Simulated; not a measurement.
# MgSe: one input, then a changed one

The structure comes from a relaxation in the same program, started in the zincblende type. Whether it is a known phase or the ground state wasn't checked. The listed cell was then made from it by scaling, straining or moving an atom.

First run: DFT, PBE, PAW with the program's default frozen-core files, scalar-relativistic.

Command: `dft run input.yaml --threads 1 --pin off --max-ram 2048MiB --backend cpu --events-out ev --progress --plain --runs-dir out` The run took 4.2 s on 1 thread of Arm Neoverse V2, with other jobs on the host, peak memory 0.37 GiB.

```yaml
crystal:
  lattice:
    - [0.0, 3.0227221695, 3.0227221695]
    - [3.0227221695, 0.0, 3.0227221695]
    - [3.0227221695, 3.0227221695, 0.0]
  atoms:
    - { symbol: Mg, position: [0.0, 0.0, 0.0] }
    - { symbol: Se, position: [0.25, 0.25, 0.25] }
kpoints:
  mp_grid: { grid: [10, 10, 10] }
scf:
  occupations: { method: fermi_dirac, width: 0.03 }
hamiltonian:
  xc: pbe
  pseudopotentials: { kind: paw }
output:
  forces: true
  stress: true
  eigenvalues: true
  efg: { contact_densities: true }
```

Result: converged; pressure -1.07 GPa; gap on the k mesh 2.44 eV; 6 SCF iterations.

The input is then changed:

```diff
@@ -8,5 +8,5 @@
     - { symbol: Se, position: [0.25, 0.25, 0.25] }
 kpoints:
-  mp_grid: { grid: [10, 10, 10] }
+  mp_grid: { grid: [10, 10, 10], shift: [0.5, 0.5, 0.5] }
 scf:
   occupations: { method: fermi_dirac, width: 0.03 }
@@ -14,4 +14,5 @@
   xc: pbe
   pseudopotentials: { kind: paw }
+  dispersion: d3bj
 output:
   forces: true
@@ -19,3 +20,4 @@
   eigenvalues: true
   efg: { contact_densities: true }
+accuracy: low
```

**Question.** Predict the outcome of the changed run.

**Answer.** It converged; pressure -2.85 GPa; gap on the k mesh 2.60 eV (the mesh can miss the band edges); 6 SCF iterations.

The results part of its log:

```
SCF 1 converged in 6 iterations: F = -7395.918698 eV  dr2 = 7.34e-9
  greatest PAW one-centre occupation: 1.000 electrons in one spin orbital (limit 2), on the Mg atom at site 0 (counted from 0), in its partial waves of l = 0
SCF converged after 6 iterations
Free energy (F): -7395.918698 eV
Harris-Foulkes:  -7395.918698 eV  (|F-HF|=2.46e-11)
Internal energy: -7395.918698 eV  (E = F + TS)
E sigma→0 (E₀):  -7395.918698 eV
Fermi energy:    5.035287 eV
--- Per-component energies (eV) ---
  E_band       = -785.068295
  E_kinetic    = 194.789161
  E_local      = -4470.934904  (includes V_loc(G=0)·N_el)
  E_nonlocal   = -501.106955
  E_hartree    = 1968.499522
  E_xc         = -133.593267
  E_vxc        = -136.075821  (∫ρ·V_xc dr)
  E_paw        = -2203.537960  (= ΣΔE_a)
  E_vpaw       = 191.264820  (= ΣTr[D̂ρ^β])
  E_aug_tail   = -0.000590  (compensation charges beyond the density's cutoff)
  E_ewald      = -2249.502826
  E_disp       = -0.530879  (pairwise vdW)
  E_smearing   = -0.000000  (= −TS)
  E_closure    = 0.000000  (closes the sum)
  Σ components = -7395.918698   (vs F -7395.918698, Δ=0.00e0)
--- Forces (eV/Å), atoms counted from 1 ---
  atom   1  Mg    -0.00000413    -0.00000413    -0.00000413
  atom   2  Se     0.00000452     0.00000452     0.00000452
  max |Σ_I F_I| component: 3.84e-7 eV/Å
--- Stress (GPa, compression-positive) ---
       -2.851672      -0.000045      -0.000045
       -0.000045      -2.851672      -0.000045
       -0.000045      -0.000045      -2.851672
  P = ⅓ Tr σ = -2.8517 GPa (-28.517 kbar)
--- PAW observables at the nuclei: V_zz in 10²¹ V/m², potentials from the cell's mean, atoms counted from 1 ---
  atom   1  Mg V_zz =    +0.000017   η = 0.0000   by run symmetry: allowed
            electrostatic potential = -1098.449276 V   contact ρ = 7798.204249 e/Å³
  atom   2  Se V_zz =    +0.000807   η = 0.0000   by run symmetry: allowed
            electrostatic potential = -4706.732956 V   contact ρ = 262868.586917 e/Å³
--- Band table (eV; the first three rows and the last of 110) ---
  k-point 0: bands = ["-70.7822", "-41.7979", "-41.7979", "-41.7979", "-41.7942", "-41.7942", "-37.5361", "-37.5360", "-37.5360", "-7.7280", "3.5642", "3.7066", "3.7066", "6.3073", "10.6797", "10.7528", "10.7528"]
  k-point 1: bands = ["-70.7822", "-41.7979", "-41.7979", "-41.7979", "-41.7942", "-41.7942", "-37.5362", "-37.5361", "-37.5361", "-7.6723", "2.9977", "3.5862", "3.6920", "6.9020", "10.4822", "10.8568", "10.9734"]
  k-point 2: bands = ["-70.7822", "-41.7979", "-41.7979", "-41.7978", "-41.7942", "-41.7942", "-37.5366", "-37.5362", "-37.5361", "-7.5486", "2.1178", "3.4548", "3.6098", "7.6338", "10.4676", "10.9967", "11.0699"]
  k-point 109: bands = ["-70.7822", "-41.7978", "-41.7978", "-41.7976", "-41.7942", "-41.7942", "-37.5373", "-37.5363", "-37.5363", "-7.2245", "0.7645", "3.0681", "3.3211", "8.1687", "10.1120", "10.8164", "11.9653"]
```
